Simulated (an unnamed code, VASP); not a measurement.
One calculation of GaP, two programs

Contents of INCAR:

```
SYSTEM = GaP
  PREC = Accurate
  ENCUT = 520
  EDIFF = 1E-6
  ISMEAR = 0
  SIGMA = 0.02
  LREAL = .False.
  LASPH = .True.
  NELM = 100
  ALGO = Fast
  ISIF = 2
  LWAVE = .False.
  LCHARG = .False.
  NBANDS = 26
```

Contents of KPOINTS:

```
Automatic mesh
0
Gamma
  8 6 8
  0 0 0
```

File POSCAR:

```
GaP
1.0
    3.7788344675      0.0000000000      0.0000000000
    0.0000000000      5.3440789539      0.0000000000
    0.0000000000      0.0000000000      3.8318185947
Ga P
2 2
Direct
    0.0000000000      0.0010787581      0.0000000000
    0.5000000000      0.5010787581      0.5000000000
    0.0000000000      0.2489212419      0.5000000000
    0.5000000000      0.7489212419      0.0000000000
```

Input for the unnamed code:

```yaml
crystal:
  lattice:
    - [3.7788344675, 0.0, 0.0]
    - [0.0, 5.3440789539, 0.0]
    - [0.0, 0.0, 3.8318185947]
  atoms:
    - { symbol: Ga, position: [0.0, 0.0010787581, 0.0] }
    - { symbol: Ga, position: [0.5, 0.5010787581, 0.5] }
    - { symbol: P, position: [0.0, 0.2489212419, 0.5] }
    - { symbol: P, position: [0.5, 0.7489212419, 0.0] }
basis:
  ecutwfc: 420
kpoints:
  mp_grid: { grid: [8, 6, 8] }
  band_path:
    path:
      - [[0.0, 0.0, 0.0], [0.0, 1.0, 0.0], [-0.25, 1.0, 0.0]]
      - [[-0.75, 0.0, 0.0], [0.0, 0.0, 0.0], [0.0, 0.0, 0.75705979]]
      - [[0.0, 1.0, 0.24294021], [0.0, 1.0, 0.0]]
      - [[0.0, 0.0, 0.0], [-0.5, 0.5, 0.0], [-0.5, 0.5, 0.5], [0.0, 0.5, 0.5], [0.0, 0.0, 0.0], [-0.5, 0.0, 0.5], [-0.5, 0.5, 0.5]]
    npoints: 10
hamiltonian:
  xc: lda
scf:
  occupations: { method: gaussian, width: 0.02 }
  n_extra_bands: 8
output:
  forces: true
  stress: true
  eigenvalues: true
```

Alike in both runs: task single point; functional LDA; k mesh 8 × 6 × 8; occupations gaussian, width 0.02 eV; no spin polarisation.

```csv
,VASP,unnamed code
version,VASP 6.6.1,unnamed code
potentials or method,"VASP PAW LDA potentials, release 64 (Ga_d, P)","scalar-relativistic, plane waves, PAW"
plane-wave cutoff (eV),520,420
valence electrons in the cell,36,36
```

|  | VASP | unnamed code | unnamed code less VASP |
| --- | --- | --- | --- |
| gap on the k mesh at the Fermi level (eV) | 1.26 | 1.26 | 0.000 |
| least direct gap on the mesh (eV) | 1.27 | 1.27 | +0.001 |
| pressure (GPa) | 1.4 | 1.2 | -0.23 |
| largest component of the traceless stress (GPa) | 1.15 | 1.15 | -0.005 |

A k mesh can miss the band edges. Expect the measured gap to be larger: semilocal functionals such as LDA lack the derivative discontinuity.

How long it took:

- unnamed code: 9.6 s of wall time on 4 threads of an Intel Xeon at 2.7 GHz, started by `dft run input.yaml --threads 4 --pin off --max-ram 8192MiB --backend cpu --events-out ev --progress --plain --runs-dir out`.

Each time is that of a single run on a shared host, so it is rough. A time includes anything else that the run computed. The unnamed code was a development build.
